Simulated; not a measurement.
## Two states of VF₂

```
V F
1.0
     4.86280    0.00000    0.00000
     0.00000    4.86280    0.00000
     0.00000    0.00000    3.19657
V F
2 4
Direct
  0.00000 0.00000 0.00000
  0.50000 0.50000 0.50000
  0.30400 0.30400 0.00000
  0.69600 0.69600 0.00000
  0.80400 0.19600 0.50000
  0.19600 0.80400 0.50000
```

The numbers come from plane-wave PAW DFT: r2SCAN, with U_eff = 2.72 eV on V d (all-electron-ortho-atomic projectors), 500 eV, 5×5×7 Γ-centred k points, fermi-dirac occupations (width 0.0864 eV). Nothing was relaxed.

State A: V1 up, V2 down (collinear spin). State B: V1 up, V2 up (collinear spin).

Which state is lower, and how do they differ?

State B is lower by 1.1 meV an atom at zero smearing.

```csv
state,free energy (meV/atom),largest moment in a small sphere (μB),net moment (μB/cell),gap on mesh (eV),pressure (GPa),largest force (eV/Å)
A,1.1,2.30,0.00,3.57,1.5,0.03
B,0.0,2.31,6.00,2.66,1.5,0.04
```

Origin: a known structure type with other elements, at an estimated volume, so it need not be a known compound. Caveats: an odd or shifted mesh can miss the band edges, so this level's true gap may be smaller.

Of two timed runs behind this (inputs of 6 atoms), the shorter took 80 s of wall time and the longer 82 s, on one thread (processor not recorded). The program was a development build.
